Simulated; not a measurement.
An input:

```yaml
crystal:
  lattice:
    - [2.4583936733, 0.0, 0.0]
    - [-1.2291968366, 2.1290313736, 0.0]
    - [0.0, 0.0, 3.9606917934]
  atoms:
    - { symbol: Co, position: [0.3333333333, 0.6666666667, 0.25] }
    - { symbol: Co, position: [0.6666666667, 0.3333333333, 0.75] }
hamiltonian:
  xc: pbe
  pseudopotentials:
    kind: paw
    paw:
      Co: "pseudopotentials/Co.paw"
basis:
  ecutwfc: 420
  fft_grid_basis: typed
kpoints:
  mp_grid: { grid: [15, 15, 8], shift: [0, 0, 0] }
magnetization:
  spin_polarized: false
scf:
  occupations: { method: fermi_dirac, width: 0.3 }
  lower_state_search: "off"
output:
  stress: true
```

Terminal output

```
band count auto-derived: 22 (N_el = 34.0; filled up to band 17; 21 by the electrons, moments and atoms)
Engine: dft, x86_64-unknown-linux-gnu
Pseudopotentials: kind: paw
Pseudopotential: Co, paw, valence charge 17, recommended cutoff 420 eV (normal) 
Functional definition: PBE
  parameter kappa = 0.804
  parameter beta = 0.06672455060314922
  exchange = pbe_x(kappa = kappa, mu = beta*pi^2/3)
  correlation = pbe_c(beta = beta)
Crystal: 2 atoms, lattice volume = 20.730 Å³
Basis set: ecut = 420 eV, 391 PW (Γ)
Bands: 22, of which v1, the nominal top of the filled ones, is band 17 counted from 1 (16 counted from 0)
Symmetry: 24 space group operations
Space group: P63/mmc (ITA 194), of the structure as read, at distance tolerance 2.7e-5 Å
k-points: 135 of 1800
Non-local potential: Co, projectors of the file, l = 0: 3, l = 1: 2, l = 2: 3, l = 3: 1
PAW form: soft (Blöchl's): semilocal exchange-correlation on the pseudo side does not see the compensation charge
PAW one-centre angular grid: Co, 590 points (default); XC on 64 Gauss nodes
Initial density: superposition of atomic densities (neutral atoms: chi_scale 0, normalization atom), corrected by the library's trained network
Initial wavefunctions: pseudopotential atomic-orbital guess
Functional: x = pbe(κ = 0.804, μ = 0.2195149727645171), c = pbe(β = 0.06672455060314922)
SCF iter   1: F=—  HF=-10252.540878 eV  |F-HF|=—  |Δ(HF+E_count)|=         —  Δρ=5.70e-3  dr2=1.80e-3  ethr=1.77e-3  ⟨swp⟩=4.6  Hψ=10657  notcnv=0
SCF iter   2: F=—  HF=-10252.541555 eV  |F-HF|=—  |Δ(HF+E_count)|=   6.78e-4  Δρ=2.65e-3  dr2=3.51e-4  ethr=5.30e-6  ⟨swp⟩=2.3  Hψ=6419  notcnv=0
SCF iter   3: F=—  HF=-10252.541714 eV  |F-HF|=—  |Δ(HF+E_count)|=   1.59e-4  Δρ=6.25e-4  dr2=2.21e-5  ethr=1.03e-6  ⟨swp⟩=2.3  Hψ=3661  notcnv=0
SCF iter   4: F=—  HF=-10252.541727 eV  |F-HF|=—  |Δ(HF+E_count)|=   1.30e-5  Δρ=9.80e-5  dr2=5.05e-7  ethr=6.51e-8  ⟨swp⟩=2.2  Hψ=3951  notcnv=0
SCF iter   5: F=—  HF=-10252.541727 eV  |F-HF|=—  |Δ(HF+E_count)|=   1.37e-7  Δρ=3.17e-5  dr2=1.04e-7  ethr=1.49e-9  ⟨swp⟩=2.1  Hψ=5407  notcnv=0
SCF iter   6: F=-10252.541727 eV  HF=-10252.541727 eV  |F-HF|=8.69e-10  |Δ(HF+E_count)|=  9.91e-10  Δρ=5.25e-6  dr2=1.46e-9  ethr=2.94e-10  ⟨swp⟩=4.0  Hψ=9775  notcnv=0
SCF 1 converged in 6 iterations: F = -10252.541727 eV  dr2 = 1.46e-9
SCF converged after 6 iterations
Free energy (F): -10252.541727 eV
Harris-Foulkes:  -10252.541727 eV  (|F-HF|=8.69e-10)
Internal energy: -10251.380276 eV  (E = F + TS)
E sigma→0 (E₀):  -10251.961002 eV
Entropy (-TS):   -1.161451 eV (-580.725 meV/atom)
Fermi energy:    19.700377 eV
--- Per-component energies (eV) ---
  E_band       = -454.095085
  E_kinetic    = 910.855147
  E_local      = -5533.027077  (includes V_loc(G=0)·N_el)
  E_nonlocal   = 906.743884
  E_hartree    = 2324.561823
  E_xc         = -319.096106
  E_vxc        = -411.869844  (∫ρ·V_xc dr)
  E_paw        = -3029.108586  (= ΣΔE_a)
  E_vpaw       = -975.922794  (= ΣTr[D̂ρ^β])
  E_aug_tail   = 0.000155  (compensation charges beyond the density's cutoff)
  E_ewald      = -5512.309516
  E_smearing   = -1.161451  (= −TS)
  E_closure    = 0.000000  (closes the sum)
  Σ components = -10252.541727   (vs F -10252.541727, Δ=0.00e0)
--- Stress (GPa, compression-positive) ---
        4.542986      -0.000000      -0.000000
       -0.000000       4.542986      -0.000000
       -0.000000      -0.000000       4.778193
  P = ⅓ Tr σ = 4.6214 GPa (46.214 kbar)
```

Command:

```sh
dft run input.yaml --threads 1 --pin off --max-ram 3584MiB --backend cpu --events-out ev --progress --plain --runs-dir out
```

On 1 thread of Intel(R) Xeon(R) Platinum 8259CL CPU @ 2.50GHz (Skylake/Cascade Lake) (shared host) this took about 4 s of wall time and 4 s of CPU time.
